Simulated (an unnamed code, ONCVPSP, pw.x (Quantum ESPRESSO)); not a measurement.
pw.x on bcc Zr: one setting changed

Potential: optimised norm-conserving Vanderbilt (ONCV), ONCVPSP 4.0.1.1 (patched build), LDA (Perdew-Wang 92); core [Ar] 3d10, reference 4s2 4p6 4d2 5s2; waves: 4s+5s: rc 1.85 bohr, ncon 4, nbas 7, qcut 6.5 1/bohr, 2 projectors; 4p: rc 2.05 bohr, ncon 4, nbas 7, qcut 5.6 1/bohr, 2 projectors, debl 3.4 Ha; 4d: rc 2.50 bohr, ncon 5, nbas 9, qcut 5.5 1/bohr, 2 projectors, debl 3.7 Ha; local part: polynomial inside 1.70 bohr (lpopt 5, dvloc0 0 Ha); core correction: none.

The reference run (k-mesh 13³, cutoffs 45/180 Ry, Fermi–Dirac 0.01 Ry, mixing_beta 0.4, conv_thr 1e-9, no spin) gives -0.82 GPa at 21.346 Å³/atom, where all-electron LAPW gives -0.43 GPa. This run, with its own iteration cap, changes tot_charge to 3, a wrong or extreme entry chosen on purpose.

```
&control
  calculation='scf', prefix='x', pseudo_dir='./', outdir='./tmp', tstress=.true., disk_io='none'
/
&system
  ibrav=0, nat=1, ntyp=1, ecutwfc=45, ecutrho=180, nbnd=14,
  occupations='smearing', smearing='fd', degauss=0.01, tot_charge=3
/
&electrons
  conv_thr=1e-09, mixing_beta=0.4, electron_maxstep=70
/
ATOMIC_SPECIES
Zr 1.0 Zr.UPF
CELL_PARAMETERS angstrom
  -1.74750665 1.74750665 1.74750665
  1.74750665 -1.74750665 1.74750665
  1.74750665 1.74750665 -1.74750665
ATOMIC_POSITIONS crystal
Zr 0.0000 0.0000 0.0000
K_POINTS automatic
13 13 13 0 0 0
```

```bash
pw.x < Zr.scf.in > Zr.scf.out
```

**Question.** How does the run end?

**Answer.** It converges in 8 iterations; the free energy moves by -43.74 eV/atom and the pressure by -366.41 GPa. The cell is charged against a uniform background, so energy and pressure depend on the zero of the potential and are not those of the crystal.

```
Message from routine setup:
     using ibrav=0 with symmetry is DISCOURAGED, use correct ibrav instead
     lattice parameter (alat)  =       5.7198  a.u.
     unit-cell volume          =     144.0499 (a.u.)^3
     number of electrons       =         9.00
     number of Kohn-Sham states=           14
     kinetic-energy cutoff     =      45.0000  Ry
     charge density cutoff     =     180.0000  Ry
     scf convergence threshold =      1.0E-09
     Exchange-correlation= SLA  PW   NOGX NOGC
     number of k points=    84  Fermi-Dirac smearing, width (Ry)=  0.0100
     iteration #  1     ecut=    45.00 Ry     beta= 0.40
     total energy              =     -98.09782861 Ry
     estimated scf accuracy    <       1.36977012 Ry
     iteration #  2     ecut=    45.00 Ry     beta= 0.40
     total energy              =     -98.05106502 Ry
     estimated scf accuracy    <       0.20553321 Ry
     iteration #  3     ecut=    45.00 Ry     beta= 0.40
     total energy              =     -98.08598537 Ry
     estimated scf accuracy    <       0.00115553 Ry
     [... 2 iterations left out ...]
     iteration #  6     ecut=    45.00 Ry     beta= 0.40
     total energy              =     -98.08595869 Ry
     estimated scf accuracy    <       0.00000029 Ry
     iteration #  7     ecut=    45.00 Ry     beta= 0.40
     total energy              =     -98.08595870 Ry
     estimated scf accuracy    <          8.2E-09 Ry
     iteration #  8     ecut=    45.00 Ry     beta= 0.40
     the Fermi energy is    14.4457 ev
!    total energy              =     -98.08595870 Ry
     estimated scf accuracy    <          5.4E-10 Ry
     smearing contrib. (-TS)   =      -0.00627788 Ry
     The total energy is F=E-TS. E is the sum of the following terms:
     one-electron contribution =     -22.07432389 Ry
     hartree contribution      =      12.57745565 Ry
     xc contribution           =      -9.23687278 Ry
     ewald contribution        =     -79.34593980 Ry
     convergence has been achieved in   8 iterations
          total   stress  (Ry/bohr**3)                   (kbar)     P=    -3672.25
     Message from routine punch:
     Nothing written, as per user request (disk_io='none')
```

The run took about 14 s on one core of a shared host (Neoverse-N1, 64 threads, 124 GiB, load 59).

The version of Quantum ESPRESSO was 7.5.
